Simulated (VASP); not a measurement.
# GaN in VASP: one cell, several levels of theory

GaN (zincblende) is computed at one geometry. Runs: PBE, r2SCAN. The results are then set beside those of the unnamed code for the same cell.

Program: VASP 6.6.1. PAW datasets, plane waves. Calculated at 0 K for a non-magnetic cell.

### Step 1. Starting point

The cell comes from an earlier relaxation with r2SCAN in another program.

Space group F-43m (No. 216), cubic; a = 4.498 Å in the conventional setting, 11.37 Å³ an atom. Around Ga lie 4 N at 1.95 Å; around N lie 4 Ga at 1.95 Å.

The structure in full:

```cif
data_structure
_symmetry_space_group_name_H-M 'P 1'
_symmetry_Int_Tables_number 1
_cell_length_a 3.1805
_cell_length_b 3.1805
_cell_length_c 3.1805
_cell_angle_alpha 60.000
_cell_angle_beta 60.000
_cell_angle_gamma 60.000
_cell_volume 22.75
loop_
_atom_site_label
_atom_site_type_symbol
_atom_site_fract_x
_atom_site_fract_y
_atom_site_fract_z
_atom_site_occupancy
Ga1 Ga 0.00000 0.00000 0.00000 1
N1 N 0.25000 0.25000 0.25000 1
```

### Step 2. PBE

File INCAR:

```
ENCUT = 520.000000
SIGMA = 0.020000
EDIFF = 1.00e-07
GGA = PE
PREC = Accurate
IBRION = -1
ISIF = 2
ISMEAR = -1
NBANDS = 16
NELM = 120
NSW = 0
LASPH = .TRUE.
LCHARG = .FALSE.
LWAVE = .FALSE.
LREAL = .FALSE.
```

File KPOINTS:

```
KPOINTS created by Atomic Simulation Environment
0
Gamma
10 10 10
0 0 0
```

File KPOINTS_OPT:

```
special points
6
Reciprocal
0.0000000000 0.0000000000 0.0000000000 1
-0.5000000000 -0.5000000000 0.0000000000 1
-0.3750000000 -0.3750000000 0.2500000000 1
-0.3750000000 0.0000000000 0.3750000000 1
0.0000000000 0.0000000000 0.5000000000 1
-0.5000000000 -0.2500000000 0.2500000000 1
```

File POSCAR:

```
Ga N
 1.0000000000000000
     0.0000000000000000    2.2489525410988409    2.2489525410988409
     2.2489525410988409    0.0000000000000000    2.2489525410988409
     2.2489525410988409    2.2489525410988409    0.0000000000000000
 Ga  N
   1   1
Cartesian
  0.0000000000000000 -0.0000000000000000  0.0000000000000000
  1.1244762705494205  1.1244762705494205  1.1244762705494205
```

Potentials: the recommended PBE PAW datasets, 18 valence electrons in the neutral cell.

Started as:

```sh
$ mpirun -np 1 vasp_std
```

### Step 3. Single point with r2SCAN

File INCAR:

```
ENCUT = 520.000000
SIGMA = 0.010000
EDIFF = 1.00e-07
ALGO = Normal
METAGGA = R2SCAN
PREC = Accurate
IBRION = -1
ISIF = 2
ISMEAR = 0
NBANDS = 16
NELM = 120
NSW = 0
LASPH = .TRUE.
LCHARG = .TRUE.
LELF = .TRUE.
LWAVE = .FALSE.
LREAL = .FALSE.
```

KPOINTS is that of step 2.

KPOINTS_OPT is that of step 2.

POSCAR is that of step 2.

What does the calculation give? Wanted: for each run, gap; pressure; the unnamed code: gap; the unnamed code: pressure.

**Answer**, as computed:

```
 level  gap (eV)  pressure (GPa)  unnamed: gap (eV)  unnamed: pressure (GPa)
   PBE      1.76            6.25              1.76                    6.22
r2SCAN      2.16            1.22              2.17                    0.00
```

In words: The gap spans 1.76 eV (PBE) to 2.16 eV (r2SCAN). A measured gap is 3.299 eV (direct; 0 K; a printed reference work, textbook). The misses are: PBE -1.54, r2SCAN -1.14 eV; r2SCAN comes nearest. The calculation is for fixed nuclei; the measurement holds lattice motion too. At this one volume the pressure spans 1.2 GPa (r2SCAN) to 6.2 GPa (PBE): PBE wants the largest cell and r2SCAN the smallest. The two programs agree on the gap within 0.02 eV, far less than the spread between functionals. Each program uses its own PAW datasets and cutoff.

**Sources of the measured values.**

From a printed reference work, textbook, for a bulk crystal of GaN at 0 K: band gap 3.299 eV (direct).

Wall-clock times with 2 atoms in the input: PBE single point, 18 s; r2SCAN single point, 68 s. They ran on one MPI rank of Intel Xeon Platinum 8488C. Each time covers all that its run computed. The hosts were shared with other jobs.
